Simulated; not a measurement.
## PbFCl-type ZrGeS

The computed numbers are results of PBE with spin–orbit coupling (two-component spinors) in a plane-wave PAW code at 420 eV, 8×8×4 k-mesh, Gaussian smearing of 0.05 eV; PAW files: the program's generated set soft_2.

```
Zr Ge S
1.0
     3.64882    0.00000    0.00000
     0.00000    3.64882    0.00000
     0.00000    0.00000    8.08846
Zr Ge S
2 2 2
Direct
  0.50000 0.00000 0.27591
  0.00000 0.50000 0.72409
  0.00000 0.00000 0.00000
  0.50000 0.50000 0.00000
  0.50000 0.00000 0.62111
  0.00000 0.50000 0.37889
```

The start was a prototype's sites filled with these elements; the Crystallography Open Database holds the compound in this structure.

The run above is the reference. The same cell was run again with other input settings; several of them aren't fit for production, so the rows show the settings' effect and aren't properties of the material.

```tsv
keys changed	outcome	ΔE (meV/atom)	P (GPa)	gap on the mesh (eV)	cell moment (μB)	largest force component (eV/Å)	SCF iterations	rough core-seconds	new warnings
none (reference)	converged	0.0	0.0	metal	0.00 (no moment typed)	0.006	–	–	–
scf.mixing.preconditioner: "kerker_dos"; hamiltonian.dispersion: "d3bj"; hamiltonian.xc: "pbe" → "r2scan"	converged	–	-3.0	metal	0.00 (no moment typed)	0.127	9	150	cutoff below recommended; dispersion damping borrowed
basis.ecutwfc: 420 → "250 eV"	converged	488.1	0.3	metal	0.00 (no moment typed)	0.055	9	50	cutoff below recommended
scf.eigensolver.kind: "davidson"; scf.initial_density.chi_scale: 0.3	converged	0.0	0.0	metal	0.00 (no moment typed)	0.006	11	300	–
scf.mixing.preconditioner: "local_kerker"	converged	0.0	0.0	metal	0.00 (no moment typed)	0.006	9	90	–
```

These changes also left energy (to 0.1 meV/atom), pressure, gap, moment and forces as in the reference: scf.algorithm: "density_mixing".

ΔE is the energy with the smearing extrapolated to zero. It is left out where the change alters the Hamiltonian or the spin treatment. The varied runs start from atomic densities (corrected by the program's trained start where that serves), with the default search for lower states unless a row changes it.

Question: What happens with these changes: kpoints.mp_grid.grid: [8, 8, 4] → [3, 3, 1]?

Answer: outcome converged, ΔE (meV/atom) 63.9, P (GPa) 1.1, gap on the mesh (eV) 0.04, cell moment (μB) 0.00 (no moment typed), largest force component (eV/Å) 1.100, SCF iterations 9, rough core-seconds 7.

Question: What happens with these changes: hamiltonian.hubbard: {"sites": [{"species": "Zr", "l": "d", "u_eff": 4.0}], "double_counting": "fll"}; kpoints.mp_grid.shift: [0.5, 0.5, 0.5]?

Answer: outcome converged, P (GPa) 3.7, gap on the mesh (eV) 0 (bands touch), cell moment (μB) 0.00 (no moment typed), largest force component (eV/Å) 0.103, SCF iterations 10, rough core-seconds 110.

Changing scf.mixing.preconditioner only steers the path to self-consistency, so the energy stays within 0.5 meV/atom.

Changing scf.algorithm only steers the path to self-consistency, so the energy stays within 0.5 meV/atom.

The pair part of a dispersion correction pulls inward (a three-body part mostly pushes out), and in metals and ionic crystals with large ions it often overbinds.

2 further runs (cut off, refused for memory, with changed atoms or starts, or in doubt) are left out.

Hardware for the timed runs behind this: 4 threads of Arm Neoverse V1. The hosts were shared, and the program was a development build.
